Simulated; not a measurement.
**YGe3Sb: from a trial structure to a relaxed crystal**

Computed with DFT PBE, scalar-relativistic, plane waves, PAW. Cutoff 420 eV, Γ-centred k mesh, Gaussian smearing, no spin polarisation in the final step.

The start puts YGe3Sb on the cubic perovskite structure type (Pm-3m, No. 221), with Y in place of Sr, Sb in place of Ti, Ge in place of O, at a guessed volume.

```
CELL_PARAMETERS angstrom
4.67523 0.00000 0.00000
0.00000 4.67523 0.00000
0.00000 0.00000 4.67523
ATOMIC_POSITIONS crystal
Y 0.00000 0.00000 0.00000
Ge 0.00000 0.50000 0.50000
Ge 0.50000 0.00000 0.50000
Ge 0.50000 0.50000 0.00000
Sb 0.50000 0.50000 0.50000
```

Cell and atoms relax at zero pressure; the relaxation can't lower the symmetry of the start. After a coarse first stage the cell is made exact in the group found at 0.06 Å.

Energies over the elements count from the elements' standard structures at the same level, with no empirical corrections.

Task: Describe the relaxed structure.

Result: It keeps Pm-3m (No. 221). The result still has the cubic perovskite structure. Conventional cell: a = 5.252 Å. Y has 12 Ge at 3.71 Å; Ge has 2 Sb at 2.63 Å; Sb is coordinated by 6 Ge at 2.63 Å.

```
Y Ge Sb
1.0
     5.25163    0.00000    0.00000
     0.00000    5.25163    0.00000
     0.00000    0.00000    5.25163
Y Ge Sb
1 3 1
Direct
  0.00000 0.00000 0.00000
  0.00000 0.50000 0.50000
  0.50000 0.00000 0.50000
  0.50000 0.50000 0.00000
  0.50000 0.50000 0.50000
```

Task: What are its volume, energy, density and gap?

Result: The volume per atom is 28.97 Å³, the density is 4.91 g/cm³ and the energy over the elements is 0.60 eV/atom. The gap on the 8×8×8 mesh is 0 eV (a metal).

The final run used a 8×8×8 mesh on its 5-atom cell and 0.10 eV smearing. For metals, differences of a few meV/atom aren't resolved. Spin–orbit coupling is left out. A later test with randomly moved atoms lowered the energy by 744 meV/atom on a coarse mesh, so it isn't stable against such moves and is likely a saddle point held by symmetry. The steps took of the order of 60 core-seconds in all.

Cost: 6 runs of about 22 core-minutes in all, on Arm Neoverse V2 (shared hosts).